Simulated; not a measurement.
The calculation used DFT PBE, scalar-relativistic, plane waves, PAW. All cells share a 420 eV cutoff and Γ-centred k meshes spaced at most about 0.3 Å⁻¹ (about 0.25 or finer for metals, 2π included). No spin polarisation.

Each guess is relaxed in cell and atoms at zero pressure, on a coarse mesh first where it starts far from rest and then on a converged one. The steps can't lower the symmetry of the start, but it can rise. Energies are static (0 K, no zero-point motion).

Two unrelaxed guesses for ScIn3N2:

A.

```
CELL_PARAMETERS angstrom
3.21453 1.85591 3.95867
-3.21453 1.85591 3.95867
0.00000 -3.71182 3.95867
ATOMIC_POSITIONS crystal
Sc 0.00000 0.00000 0.00000
In 0.00000 0.00000 0.50000
In 0.50000 0.00000 0.00000
In 0.00000 0.50000 0.00000
N 0.40987 0.40987 0.40987
N 0.59013 0.59013 0.59013
```

B.

```
CELL_PARAMETERS angstrom
3.96645 0.00000 0.00000
0.00000 3.96645 0.00000
0.00000 0.00000 8.51656
ATOMIC_POSITIONS crystal
Sc 0.00000 0.00000 0.50000
In 0.00000 0.00000 0.00000
In 0.00000 0.00000 0.73247
In 0.00000 0.00000 0.26753
N 0.50000 0.50000 0.00000
N 0.50000 0.50000 0.50000
```

Task: Which guess leads to the lower structure, and by how much?

Result: B ends lower, by 0.43 eV/atom. A: R-3m at 23.6 Å³/atom → R-3m at 31.9 Å³/atom; B: P4/mmm at 22.3 Å³/atom → P4/mmm at 22.6 Å³/atom. Counting N atoms around In and Sc (those within 1.25 times the shortest such distance or 1.15 times the sum of covalent radii; a plus sign parts nearer from farther groups; the shortest distance is added where it is long for a bond; a slash parts the counts of unlike sites), the end of A has Sc 6+6 from 4.4 Å, In 4+2 from 3.6 Å and the end of B has Sc 4, In 4/8 from 4.1 Å. The end of A holds N–N pairs as short as in free N₂ molecules (shortest 1.11 Å); in the end of B the shortest N–N distance is 3.07 Å. End of A. Conventional cell: a = 7.101 Å, c = 13.134 Å. Sc has 6 In at 3.00 Å; around In lie 2 Sc at 3.00 Å, 4 In at 3.55 Å and 4 N at 3.59 Å; N is surrounded by 1 N at 1.11 Å and 6 In at 3.59 Å. End of B. Conventional cell: a = 3.074 Å, c = 14.370 Å. Around Sc lie 4 N at 2.17 Å, 4 Sc at 3.07 Å and 2 In at 3.46 Å; In on a site of symmetry 4/mmm is surrounded by 4 N at 2.17 Å and 4 In at 3.07 Å; N on its first site has 4 In at 2.17 Å; 2 more sites not described.

Ends held by symmetry can be saddle points. Neither end is the lowest form computed: that has space group P-3m1 (No. 164) and lies 0.40 eV/atom below the better end. No dispersion correction is applied, so the spacing and binding between layers, chains or molecules are poorly described (P4/mmm), and this can change margins and order among such cells. Some candidate types were left out of the draw beforehand, so a known form may be missing.
